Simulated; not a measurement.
This Sn5GeO6 structure is the end of a relaxation. The cell was found from a structure generator's guess, not taken from experiment.

Method: DFT PBE, scalar-relativistic, plane waves, PAW. Cutoff 420 eV, Γ-centred mesh, Gaussian smearing, no spin polarisation.

```
CELL_PARAMETERS angstrom
3.83002 0.00000 0.00000
0.00000 3.83002 0.00000
0.00000 0.00000 14.97347
ATOMIC_POSITIONS crystal
Sn 0.50000 0.50000 0.07077
Sn 0.50000 0.50000 0.40973
Sn 0.50000 0.50000 0.75122
Sn 0.00000 0.00000 0.25316
Sn 0.00000 0.00000 0.59436
Ge 0.00000 0.00000 0.92802
O 0.00000 0.50000 0.99250
O 0.00000 0.50000 0.33136
O 0.00000 0.50000 0.67251
O 0.50000 0.00000 0.99250
O 0.50000 0.00000 0.33136
O 0.50000 0.00000 0.67251
```

The zero of energy is the elements' standard structures at the same level (O₂ as a molecule); no fitted shifts are applied. The references include grey tin.

(1) What space group does it have?

(2) How far does it lie from the elements in energy?

(3) Is it a metal?

Results:

(1) P4mm (No. 99). Conventional cell: a = 3.830 Å, c = 14.973 Å. Sn on its first site has 4 O at 2.25 Å; Sn on its second site has 4 O at 2.25 Å; Ge has 4 O at 2.14 Å; O on its first site has 2 Ge at 2.14 Å, 2 Sn at 2.25 Å and 4 O at 2.71 Å; 5 more sites not described.

(2) −1.217 eV/atom. A negative formation energy is needed for stability but isn't enough: competing phases decide.

(3) No, the gap on the 8×8×2 mesh is 0.70 eV.

The last run used an 8×8×2 mesh (in the run's order of axes) for its 12-atom cell and Gaussian smearing of 0.02 eV. No dispersion correction is applied, so the spacing and binding between layers, chains or molecules are poorly described. Kohn–Sham gaps at this level usually fall short of measured ones. Symmetry constrained the relaxation, so the result can be a saddle point.

Wall time of the runs with 12 atoms in the input, where recorded: PBE single point, 1.3 s; PBE cell relaxation, 13 s. They ran on 4 threads of Intel Xeon Gold 6455B (Sapphire Rapids). Launch command: `dft run input.yaml --threads 4 --pin off --max-ram 8192MiB --backend cpu --events-out ev --progress --plain --runs-dir out`. Each time covers all that its run computed. The hosts were shared, and the program was a development build.
